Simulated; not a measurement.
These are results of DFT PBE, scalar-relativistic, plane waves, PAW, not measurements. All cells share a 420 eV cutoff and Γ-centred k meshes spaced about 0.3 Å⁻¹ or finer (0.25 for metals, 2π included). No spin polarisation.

Relaxed structures of Zr₂Si₄GePd, with energies over the first row. Coordination counts Pd, Si or Zr atoms around Ge (for each partner element, those within 1.25 times its shortest distance or 1.15 times the sum of covalent radii, where it is the nearest in units of that sum or under 1.3; a plus sign parts groups by distance over the sum of covalent radii).

```json
{"#": "1", "form": "Pmmn", "sites": "Zr 2b, 2a; Si 2a, 2b, 2b, 2a; Ge 2a; Pd 2b", "V (Å³/atom)": "17.3", "coordination": "Ge 7", "ΔE (meV/atom)": "0"}
{"#": "2", "form": "I-42m", "sites": "Zr 4c; Si 8i; Ge 2b; Pd 2a", "V (Å³/atom)": "16.6", "coordination": "Ge 8+4", "ΔE (meV/atom)": "29"}
{"#": "3", "form": "Amm2", "sites": "Zr 2a, 2b; Si 2a, 2b, 2a, 2b; Ge 2b; Pd 2a", "V (Å³/atom)": "17.6", "coordination": "Ge 9", "ΔE (meV/atom)": "47"}
{"#": "4", "form": "P4/mmm", "sites": "Zr 1d, 1a; Si 4i; Ge 1b; Pd 1c", "V (Å³/atom)": "16.6", "coordination": "Ge 4", "ΔE (meV/atom)": "107"}
```

A further structure, relaxed alike:

Space group P4/mmm (No. 123). a = 4.887 Å, b = 4.887 Å, c = 5.615 Å, α = 90.00°, β = 90.00°, γ = 90.00°
```tsv
atom	site	symmetry	x	y	z
Zr	1d	4/mmm	0.5000	0.5000	0.5000
Zr	1b	4/mmm	0.0000	0.0000	0.5000
Si	4i	2mm.	0.0000	0.5000	0.2188
Ge	1c	4/mmm	0.5000	0.5000	0.0000
Pd	1a	4/mmm	0.0000	0.0000	0.0000
```

Q: Where does it fall in the ranking, and at what energy?

A: It is the highest, 144 meV/atom above row 1, with space group P4/mmm (No. 123) and 16.8 Å³/atom. Counting Pd, Si or Zr atoms around Ge, this cell has Ge 2+8 and row 1 has Ge 7. This cell holds Si–Si pairs (shortest 2.46 Å); row 1 holds Si–Si chains (shortest 2.34 Å). Zr on its first site is surrounded by 2 Ge at 2.81 Å, 8 Si at 2.91 Å and 4 Zr at 3.46 Å; Si is surrounded by 1 Si at 2.46 Å, 2 Ge at 2.73 Å, 2 Pd at 2.73 Å and 4 Zr at 2.91 Å; Ge has 8 Si at 2.73 Å, 2 Zr at 2.81 Å and 4 Pd at 3.46 Å; around Pd lie 8 Si at 2.73 Å, 2 Zr at 2.81 Å and 4 Ge at 3.46 Å; 1 more site not described.

The k mesh leaves some 4 meV/atom of noise in the energy of each metallic cell. Trial moments fell under 0.15 μB along the way in Pmmn, I-42m, Amm2 and P4/mmm; another start might hold them. With atoms moved at random, row 1 (by 50 meV/atom) fell into a lower structure and row 2 came back. Row 3, row 4 and the further cell had no clear such test and can be saddle points.

Wall times, where recorded: PBE single point (4 runs, 8 to 16 atoms), 13 to 61 s each; PBE cell relaxation (3 runs, 8 atoms), 49 s to 2.4 min each. They ran on one thread of Intel Xeon Platinum 8488C (Sapphire Rapids). Launch command: `dft run input.yaml --threads 1 --pin off --max-ram 2560MiB --backend cpu --events-out ev --progress --plain --runs-dir out`. This isn't a like-for-like benchmark. The hosts were shared with other jobs. The program was a development build.
